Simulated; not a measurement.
The cell was built from the zincblende type and relaxed in the same program; it needn't be a known or the stable phase. The listed cell was then made from it by scaling, straining or moving an atom.

SbAs: DFT, PBE, all-electron LAPW, scalar-relativistic. What sets it apart from a plain run of this crystal: volume scaled by 0.95.

```yaml
crystal:
  lattice:
    - [0.0, 3.2194562785, 3.2194562785]
    - [3.2194562785, 0.0, 3.2194562785]
    - [3.2194562785, 3.2194562785, 0.0]
  atoms:
    - { symbol: As, position: [0.0, 0.0, 0.0] }
    - { symbol: Sb, position: [0.25, 0.25, 0.25] }
kpoints:
  mp_grid: { grid: [9, 9, 9] }
scf:
  occupations: { method: fermi_dirac, width: 0.05 }
hamiltonian:
  xc: pbe
  pseudopotentials: { kind: all_electron, lapw: { basis_error: 0.00025 } }
output:
  forces: true
  stress: true
  eigenvalues: true
```

Output (standing set-up lines are left out):

```
LAPW: plane waves up to 8.533 Å⁻¹, error target 2.5e-4 eV per atom; small_component_spin mean_spin; As in spheres of 1.355 Å, 23 of its electrons in bands, Dirac shells []; Sb in spheres of 1.433 Å, 23 of its electrons in bands, Dirac shells []
Crystal: 2 atoms, lattice volume = 66.739 Å³
Basis set: ecut = 277.4446477275973 eV, 725 PW (Γ), exchange–correlation at level 2
iter 1 solved again at ethr=8.61e-4 eV; its pass at ethr=1.00e-1 eV (dr2=3.96e-1 eV) is discarded
SCF iter   1: F=—  HF=-237891.592826 eV  |F-HF|=—  |Δ(HF+E_count)|=         —  Δρ=1.78e-2  dr2=3.97e-1  ethr=8.61e-4  ⟨swp⟩=2.3  Hψ=6296  notcnv=0
preconditioner: auto → LDOS  [metal: Δε(μ)=0.021 eV  Ē_g=9.614 eV  σ=0.050 eV  W_gap=0.10  n_scr=14 (ndim 8)  ℏωp=14.4 eV  f_vac=0.199  D(μ)=2.05/eV (n_scr^D=14)  β→1.0]
iter 2 solved again at ethr=3.56e-5 eV; its pass at ethr=8.61e-4 eV (dr2=1.64e-2 eV) is discarded
SCF iter   2: F=—  HF=-237891.498636 eV  |F-HF|=—  |Δ(HF+E_count)|=   9.42e-2  Δρ=3.46e-3  dr2=1.63e-2  ethr=3.56e-5  ⟨swp⟩=2.0  Hψ=5036  notcnv=0
SCF iter   3: F=—  HF=-237891.503448 eV  |F-HF|=—  |Δ(HF+E_count)|=         —  Δρ=5.65e-4  dr2=5.22e-4  ethr=3.55e-5  ⟨swp⟩=2.0  Hψ=3016  notcnv=0
the basis was enlarged: its passes take 183.0 KiB over the memory plan, 1 of 1 planned eigensolver slots
SCF iter   4: F=—  HF=-237891.500567 eV  |F-HF|=—  |Δ(HF+E_count)|=   2.88e-3  Δρ=5.06e-4  dr2=3.23e-4  ethr=1.13e-6  ⟨swp⟩=2.1  Hψ=2865  notcnv=0
SCF iter   5: F=—  HF=-237891.500498 eV  |F-HF|=—  |Δ(HF+E_count)|=   6.97e-5  Δρ=2.13e-4  dr2=7.04e-5  ethr=7.03e-7  ⟨swp⟩=2.8  Hψ=2902  notcnv=0
SCF iter   6: F=—  HF=-237891.500528 eV  |F-HF|=—  |Δ(HF+E_count)|=   3.01e-5  Δρ=6.75e-5  dr2=7.41e-6  ethr=1.53e-7  ⟨swp⟩=3.0  Hψ=2973  notcnv=0
SCF iter   7: F=—  HF=-237891.500523 eV  |F-HF|=—  |Δ(HF+E_count)|=   4.40e-6  Δρ=1.42e-5  dr2=1.18e-7  ethr=1.61e-8  ⟨swp⟩=3.0  Hψ=3034  notcnv=0
SCF iter   8: F=-237891.500524 eV  HF=-237891.500524 eV  |F-HF|=1.55e-8  |Δ(HF+E_count)|=   5.32e-7  Δρ=3.33e-6  dr2=6.18e-9  ethr=2.56e-10  ⟨swp⟩=3.0  Hψ=3043  notcnv=0
SCF 1 converged in 8 iterations: F = -237891.500524 eV  dr2 = 6.18e-9
SCF converged after 8 iterations
Free energy (F): -237891.500524 eV
Harris-Foulkes:  -237891.500524 eV  (|F-HF|=1.55e-8)
Internal energy: -237891.483343 eV  (E = F + TS)
E sigma→0 (E₀):  -237891.491933 eV
Entropy (-TS):   -0.017181 eV (-8.591 meV/atom)
Fermi energy:    8.383633 eV
--- Per-component energies (eV) ---
  E_band       = -2337.140728
  E_kinetic    = 248770.247178
  E_xc         = -6924.349593
  E_electrostatic = -479737.380928  (all electrons and nuclei)
  E_smearing   = -0.017181  (= −TS)
  E_closure    = 0.000000  (closes the sum)
  E_atoms      = -237883.323395  (free atoms, spherical and without spin; not in F)
  Σ components = -237891.500524   (vs F -237891.500524, Δ=0.00e0)
  Basis errors (estimates in eV, not in F): energy 1.1e-4 per atom: plane waves 9.8e-5 (5.8e-5 summed), levels above the bands 4.4e-58, relativity 2.4e-8, radial functions 9.8e-6, core shells 6.8e-9; eigenvalues (radial functions only) 2.1e-7; not estimated: angular momenta, meshes, grids; target (lapw.basis_error) 2.5e-4; muffin-tin radii As 1.355 Å, Sb 1.433 Å
--- Forces (eV/Å), atoms counted from 1 ---
  atom   1  As     0.00000000    -0.00000000     0.00000000
  atom   2  Sb    -0.00000000     0.00000000     0.00000000
  max |Σ_I F_I| component: 9.25e-17 eV/Å
--- Stress (GPa, compression-positive) ---
        2.197076       0.000000      -0.000000
        0.000000       2.197076       0.000000
       -0.000000       0.000000       2.197076
  P = ⅓ Tr σ = 2.1971 GPa (21.971 kbar)
--- Band table (eV; the first three rows and the last of 35) ---
  k-point 0: bands = ["-177.0075", "-136.0761", "-120.3802", "-120.3802", "-120.3802", "-89.0457", "-89.0457", "-89.0457", "-27.4180", "-27.4180", "-27.4180", "-27.4137", "-27.4137", "-20.8580", "-20.8580", "-20.8580", "-20.8482", "-20.8482", "-4.4409", "2.9604", "6.4208", "6.4208", "6.4208", "9.0677", "9.0677", "9.0677", "12.8817", "15.6533"]
  k-point 1: bands = ["-177.0075", "-136.0761", "-120.3802", "-120.3802", "-120.3802", "-89.0457", "-89.0457", "-89.0457", "-27.4180", "-27.4180", "-27.4180", "-27.4137", "-27.4137", "-20.8581", "-20.8578", "-20.8578", "-20.8482", "-20.8482", "-4.3444", "2.5089", "6.2747", "6.2747", "6.4748", "9.2812", "9.2812", "9.2993", "13.3822", "15.1813"]
  k-point 2: bands = ["-177.0075", "-136.0761", "-120.3802", "-120.3802", "-120.3802", "-89.0457", "-89.0457", "-89.0457", "-27.4180", "-27.4180", "-27.4180", "-27.4137", "-27.4137", "-20.8582", "-20.8573", "-20.8573", "-20.8481", "-20.8481", "-4.0682", "1.5385", "5.9783", "5.9783", "6.3656", "9.7140", "9.7140", "10.1506", "14.2643", "14.8568"]
  k-point 34: bands = ["-177.0075", "-136.0761", "-120.3802", "-120.3802", "-120.3802", "-89.0457", "-89.0457", "-89.0457", "-27.4180", "-27.4179", "-27.4178", "-27.4137", "-27.4135", "-20.8593", "-20.8558", "-20.8544", "-20.8486", "-20.8477", "-2.5693", "-1.0133", "4.0618", "4.4269", "9.0006", "9.5483", "10.9544", "11.8721", "14.4243", "15.7334"]
```

The run behind this (2 atoms in its input) took 30 s of wall time on one thread (processor not recorded). The program was a development build.
